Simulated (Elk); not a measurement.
## A metal with nuclear charge 29.01 (Cu–Zn)

Fractional nuclear charges stand for the mean of neighbouring elements (the virtual-crystal approximation); no such atom exists.

Elk 11.2.3 (with local patches), all-electron APW+lo, PBEsol, scalar-relativistic bands, R·Kmax = 7.5, lmax = 8, energies extrapolated to zero smearing, Fermi–Dirac smearing of 0.054 eV, spheres of 2.28 bohr, meshes bcc 18×18×18, fcc 18×18×18, hcp 17×17×9; all structures at 12.58 Å³/atom, hcp at c/a = 1.62. For eight real non-magnetic metals such differences agreed with a second LAPW code within 2 meV/atom on the same meshes, but the meshes themselves leave up to 10 meV/atom. N(EF) comes from the interpolated density of states. The volume was set, not relaxed.

| structure | E − E(bcc, no spin) (meV/atom) | N(EF), interpolated DOS (states/eV/atom) |
| --- | --- | --- |
| bcc | 0.0 | ? |
| fcc | -39.6 | 0.32 |
| hcp | -28.4 | ? |

What belongs in the row "hcp", column "N(EF), interpolated DOS (states/eV/atom)"?

0.35.

Fill in "N(EF), interpolated DOS (states/eV/atom)" for the row "bcc".

0.34.

Timing: 3 timed runs behind this needed 30 to 69 s of wall time each, on one thread of Arm Neoverse N1. Launch command: `OMP_NUM_THREADS=1 elk`. The hosts were shared with other jobs, which can slow a run.
